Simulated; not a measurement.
CrN:

```
Cr N
1.0
     2.50869    0.00000    0.00000
     0.00000    2.50869    0.00000
     0.00000    0.00000    2.50869
Cr N
1 1
Direct
  0.50000 0.50000 0.50000
  0.00000 0.00000 0.00000
```

The cell was built by a generator and needn't be a form met in nature.

Alike in all runs: program unnamed; functional PBE; potentials or basis built-in PAW; cutoff 420 eV (not typed: the program's choice for these potentials); k mesh 11 × 11 × 11; occupations fermi-dirac, width 0.05 eV.

The same cell was started in several ways:

```tsv
start	free energy over the lowest (meV/atom)	net moment (μB)	site or absolute moments (μB)	gap
collinear spin, random start of up to 1.38 μB	0.0	-0.86	Cr -0.88; N +0.13	none (metal or under the smearing width)
collinear spin, ferromagnetic start of up to 3 μB	0.0	0.86	Cr +0.88; N -0.13	none (metal or under the smearing width)
collinear spin, ferromagnetic start of up to 4.5 μB	0.0	0.86	Cr +0.88; N -0.13	none (metal or under the smearing width)
no spin polarisation	20.7	-	-	none (metal or under the smearing width)
```

Allowing spin polarisation gains 21 meV/atom. A still lower state may exist.

Caveats: a cell with one magnetic atom can't hold antiferromagnetic order, which such compounds often take (some runs); the moment fell far below its start of 4.5 μB, so a state of higher moment may lie lower in energy (some runs).

Run times: 4 timed runs behind this (PBE single point; inputs of 2 atoms) needed 0.75 to 2.1 s of wall time each, on 2 threads of Arm Neoverse V2. Launch command: `dft run input.yaml --threads 2 --pin off --max-ram 5632MiB --backend cpu --events-out ev --progress --plain --runs-dir out`. The hosts were shared, and the program was a development build.
